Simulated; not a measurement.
The calculation used DFT PBE, scalar-relativistic, plane waves, PAW. All cells share a 420 eV cutoff and Γ-centred k meshes spaced at most about 0.3 Å⁻¹ (about 0.25 or finer for metals, 2π included). No spin polarisation.

These are static total energies at zero pressure.

**Question.** Which of these relaxed structures of In7S is the lowest in energy?
A. Space group P4/mmm (No. 123), tetragonal, a = 7.166 Å, c = 4.515 Å. In on a site of symmetry mmm is surrounded by 10 In at 3.40–3.58 Å; In on a site of symmetry m2m has 1 S at 2.68 Å, 8 In at 3.29–3.40 Å and 2 In at 3.79 Å; In on a site of symmetry 4/mmm has 8 In at 3.29 Å and 4 In at 3.58 Å; around S lie 4 In at 2.68 Å.
B. Space group Fm-3m (No. 225), cubic, a = 9.513 Å. In on a site of symmetry m-3m has 12 In at 3.36 Å; around In on a site of symmetry mmm lie 10 In at 3.36 Å and 2 S at 3.36 Å; around S lie 12 In at 3.36 Å.

**Answer.** B. The other, A, lies 23 meV/atom higher. Counting In atoms around S (those within 1.25 times the shortest such distance or 1.15 times the sum of covalent radii, 1.27 where that leaves under three; the shortest distance is added where it exceeds 1.18 times the sum of covalent radii): B has S 12 from 3.4 Å; A has S 4. Both come from invented guesses. The lowest form computed isn't among them: it has space group P-3m1 (No. 164), 28.2 Å³/atom and lies 58 meV/atom below the best shown.

For metals, differences of a few meV/atom aren't resolved. Cells relaxed within their symmetry can be saddle points. Some structure types and database cells were kept out of the candidates from the start, so a known form may be missing.
